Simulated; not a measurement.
## Two states of CrCdF₆

```
Cd Cr F
1.0
     2.66675    4.55472   -0.04711
    -2.53327    4.47765   -0.00942
    -0.07890   -3.04058    4.71349
Cd Cr F
1 1 6
Direct
  0.49760 0.49378 0.48858
  0.00607 0.99370 0.00410
  0.20367 0.62457 0.75609
  0.91882 0.22157 0.77367
  0.64048 0.92560 0.77532
  0.78736 0.36236 0.22310
  0.07753 0.77781 0.22401
  0.36816 0.08431 0.22749
```

Level: r2SCAN; 500 eV; 4×4×4 Γ-centred mesh; fermi-dirac occupations (width 0.1 eV); the program, fixed geometry.

State A: no moments (no spin polarisation). State B: Cr2 up (collinear spin).

Question: Which state is lower, and how do they differ?

Answer: State B is lower by 205.3 meV an atom at zero smearing; in free energy at this smearing B lies -183.7 meV an atom from A.

```tsv
state	free energy (meV/atom)	largest moment in a small sphere (μB)	net moment (μB/cell)	gap on mesh (eV)	pressure (GPa)	largest force (eV/Å)
A	183.7	0.00	0.00	metal	-5.0	1.32
B	0.0	1.64	2.00	0.67	-4.3	1.31
```

Origin: a strained cell with displaced atoms, so it need not be a known compound. Caveats: the Fermi level lies in a narrow band between gaps, which spin or distortion may split; the k mesh is coarse if the cell is a metal.

Time and hardware: of two timed runs behind this (inputs of 8 atoms), the shorter took 97 s of wall time and the longer 2.9 min, on one thread (processor not recorded). The program was a development build.
